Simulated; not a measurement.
**Si, hcp: geometry optimisation**

Computed with an electronic-structure code, DFT, LDA (PW92), plane waves (420 eV) with PAW, scalar-relativistic. The PAW files were generated under PBE, with cores re-solved for the functional.

k-point mesh 13×13×7, Fermi-Dirac smearing 0.1 eV, no spin polarisation. Cell and atoms relax.

Starting structure:

```xyz
2
Lattice="2.7692 0.0000 0.0000 -1.3846 2.3982 0.0000 0.0000 0.0000 4.5221" Properties=species:S:1:pos:R:3 pbc="T T T"
Si    0.0000    1.5988    1.1305
Si    1.3846    0.7994    3.3915
```

Task: The pressure at the start is -6.6 GPa. By how much does the volume change?

Result: From 15.02 to 13.83 Å³ per atom, -7.9 %. The final cell has a = 2.666 Å, c = 4.496 Å (c/a = 1.687).

Task: How much energy does the relaxation gain?

Result: 26.9 meV per atom.

The run behind this (2 atoms in its input) took 5.4 s (wall time) on 2 threads (processor not recorded). The program was a development build.
